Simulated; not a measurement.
Level of theory: DFT PBE, scalar-relativistic, plane waves, PAW. All cells share a 420 eV cutoff and Γ-centred k meshes spaced at most about 0.3 Å⁻¹ (about 0.25 or finer for metals, 2π included). No spin polarisation.

Temperature and zero-point effects are left out.

Question: Order these relaxed structures of Al3As by energy, lowest first, with the energy over the lowest of them.
A. Space group P4/mmm (No. 123), tetragonal, a = 2.731 Å, c = 10.783 Å. Around Al on a site of symmetry 4mm lie 1 As at 2.66 Å and 5 Al at 2.73 Å; around Al on a site of symmetry 4/mmm lie 6 Al at 2.73 Å; As is surrounded by 2 Al at 2.66 Å and 4 As at 2.73 Å.
B. Space group I4/mmm (No. 139), tetragonal, a = 4.050 Å, c = 8.507 Å. Al on a site of symmetry 4/mmm is surrounded by 4 As at 2.86 Å and 8 Al at 2.94 Å; Al on a site of symmetry -4m2 has 8 Al at 2.86–2.94 Å and 4 As at 2.94 Å; As is surrounded by 12 Al at 2.86–2.94 Å.
C. Space group P6/mmm (No. 191), hexagonal, a = 4.787 Å, c = 4.999 Å. Al on a site of symmetry 6/mmm is surrounded by 2 As at 2.50 Å; Al on a site of symmetry -6m2 has 3 As at 2.76 Å and 3 Al at 2.76 Å; around As lie 2 Al at 2.50 Å and 6 Al at 2.76 Å.
D. Space group R-3c (No. 167), trigonal, a = 6.239 Å, c = 13.541 Å. Around Al lie 2 As at 2.62 Å, 4 Al at 2.75–2.89 Å and 4 Al at 3.27 Å; As has 6 Al at 2.62 Å.

Answer: D (0 meV/atom), B (51 meV/atom), A (205 meV/atom), C (553 meV/atom). Forms: D R-3c; B TiAl3 (D0_22) type, I4/mmm; A P4/mmm; C Li3N type, P6/mmm. Counting Al atoms around As (those within 1.25 times the shortest such distance or 1.15 times the sum of covalent radii; a plus sign parts nearer from farther groups; the shortest distance is added where it is long for a bond): D has As 6; B has As 12 from 2.9 Å; A has As 2; C has As 2+6. All come from invented guesses. Even the lowest of the cells shown lies +0.06 eV/atom against the elements.

Cells relaxed within their symmetry can be saddle points. Some candidate types were left out of the draw beforehand, so a known form may be missing.
